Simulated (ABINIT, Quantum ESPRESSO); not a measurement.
Given: the input of a run of ABINIT 10.8.3 (patched build) on ZrB. Atoms were shifted at random by some hundredths of an Å from the given cell, which wasn't relaxed again for these runs. The cell comes from a database or a generator and needn't be the stable form of this composition.

run.abi

```
# Pseudopotentials
pp_dirpath "./"
pseudos "Zr.GGA_PBE-JTH.xml, B.GGA_PBE-JTH.xml"

# Structure
acell 3*1.0 Angstrom
rprim
     3.3062878900     0.0000000000     0.0000000000
     0.0000000000     3.3548418900     0.0000000000
     0.0000000000     0.0000000000     2.9433425900
ntypat 2
znucl 40 5
natom 2
typat 1 2
xred
     0.0227710000     0.4808070000     0.1520730000
     0.4989850000     0.0007950000     0.7801220000
chkprim 0
chksymtnons 0
tolsym 1.0e-6

# Plane-wave basis
ecut 462.593566 eV
pawecutdg 34.0
pawxcdev 0

# k points
kptopt 1
ngkpt 8 8 9
nshiftk 1
shiftk 0.0 0.0 0.0

# Exchange and correlation
ixc 11

# Bands and occupations
nband 12
occopt 3
tsmear 0.00183747

# SCF cycle
nstep 100
tolvrs 1.0e-9

# Output
iomode 3
prtwf 0
prtden 0
prteig 0
prtebands 0
enunit 1
```

Potentials or basis: JTH PAW PBE v2.0.

Launch:

```bash
$ abinit run.abi > log 2>&1
```

**Question.** What does the same run look like in Quantum ESPRESSO 7.5? Potentials or basis there: SSSP 1.3 efficiency PBE, cutoff 748 eV.

**Answer.** As run (cutoffs and basis follow the program's own potentials, and thresholds, step limits or extra output files can differ):

File pw.in:

```
&CONTROL
  calculation = 'scf'
  prefix = 'pwscf'
  outdir = './tmp'
  pseudo_dir = './pseudo'
  tprnfor = .true.
  tstress = .true.
  disk_io = 'nowf'
/
&SYSTEM
  ibrav = 0
  nat = 2
  ntyp = 2
  ecutwfc = 55
  ecutrho = 440
  nbnd = 13
  occupations = 'smearing'
  smearing = 'fd'
  degauss = 0.00367493
/
&ELECTRONS
  conv_thr = 4d-10
  electron_maxstep = 120
  mixing_beta = 0.5
/
ATOMIC_SPECIES
Zr    91.2240 Zr_pbe_v1.uspp.F.UPF
B     10.8100 b_pbe_v1.4.uspp.F.UPF
CELL_PARAMETERS angstrom
   3.3062878900    0.0000000000    0.0000000000
   0.0000000000    3.3548418900    0.0000000000
   0.0000000000    0.0000000000    2.9433425900
ATOMIC_POSITIONS crystal
Zr     0.0227710000    0.4808070000    0.1520730000
B      0.4989850000    0.0007950000    0.7801220000
K_POINTS automatic
8 8 9 0 0 0
```

Potentials or basis: SSSP 1.3 efficiency PBE.

The run is started by

```bash
$ OMP_NUM_THREADS=1 pw.x -in pw.in > pw.out
```

Both were run:

|  | ABINIT | Quantum ESPRESSO |
| --- | --- | --- |
| Pressure | -15.7 GPa | -15.7 GPa |
| Largest force | 0.331 eV/Å | 0.328 eV/Å |
| Energy over the undisturbed cell | 7.2 meV/atom | 7.2 meV/atom |

The cell lies far from this level's equilibrium.

Pressure is positive in compression.

Wall times with 2 atoms in the input: PBE single point in Quantum ESPRESSO, 65 s on one thread of Arm Neoverse V2. The hosts were shared with other jobs, which can slow a run.
